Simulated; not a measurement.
The calculation used DFT PBE, scalar-relativistic, plane waves, PAW. All cells share a 420 eV cutoff and Γ-centred k meshes spaced at most about 0.3 Å⁻¹ (about 0.25 or finer for metals, 2π included). No spin polarisation.

All energies are static (0 K, no zero-point motion).

**Question.** Order these relaxed structures of LiB₂ by energy, lowest first, with the energy over the lowest of them.
1.

```xyz
3
Lattice="2.2249 0.0000 0.0000 -1.1124 1.9268 0.0000 0.0000 0.0000 5.3324" Properties=species:S:1:pos:R:3 pbc="T T T"
Li    0.0000    0.0000    0.0000
B     1.1124    0.6423    3.5131
B     1.1124    0.6423    1.8193
```

2.

```xyz
3
Lattice="1.3090 -2.7747 0.0000 1.3090 2.7747 0.0000 0.0000 0.0000 3.6991" Properties=species:S:1:pos:R:3 pbc="T T T"
Li    0.0000    0.0000    0.0000
B     1.3090    0.8283    1.8496
B     1.3090   -0.8283    1.8496
```

3.

```xyz
6
Lattice="-1.5458 2.6728 2.6734 1.5458 -2.6728 2.6734 1.5458 2.6728 -2.6734" Properties=species:S:1:pos:R:3 pbc="T T T"
Li    1.5458    1.3364    0.2700
Li    0.0000    1.3364    2.4035
B     1.5458   -0.2756    1.7847
B     0.0000    0.2756    4.4581
B     1.5458    2.3972   -1.7847
B     0.0000    2.9484    0.8888
```

4.

```xyz
3
Lattice="1.7123 0.9886 2.3117 -1.7123 0.9886 2.3117 0.0000 -1.9772 2.3117" Properties=species:S:1:pos:R:3 pbc="T T T"
Li    0.0000    0.0000    0.0000
B     0.0000    0.0000    2.5681
B     0.0000    0.0000    4.3670
```

5.

```xyz
3
Lattice="-0.8874 1.3710 4.5759 0.8874 -1.3710 4.5759 0.8874 1.3710 -4.5759" Properties=species:S:1:pos:R:3 pbc="T T T"
Li    0.0000    0.0000    0.0000
B     0.0000    0.0000    2.7586
B     0.0000    0.0000    6.3933
```

**Answer.** 2 (0 meV/atom), 3 (69 meV/atom), 5 (430 meV/atom), 4 (605 meV/atom), 1 (892 meV/atom). Forms: cell 2 Cmmm; cell 3 Imma; cell 5 Immm; cell 4 R-3m; cell 1 P-6m2. Counting B atoms around Li (those within 1.25 times the shortest such distance or 1.15 times the sum of covalent radii; a plus sign parts nearer from farther groups): cell 2 has Li 8+4; cell 3 has Li 12; cell 5 has Li 8+2; cell 4 has Li 6; cell 1 has Li 6. Cell 2 holds B–B nets (shortest 1.66 Å); cell 3 holds B–B nets (shortest 1.79 Å); cell 5 holds B–B nets (shortest 1.77 Å); cell 4 holds B–B pairs (shortest 1.80 Å); cell 1 holds B–B pairs (shortest 1.69 Å). All come from invented guesses.

Cells relaxed within their symmetry can be saddle points. Some candidate types were left out of the draw beforehand, so a known form may be missing.
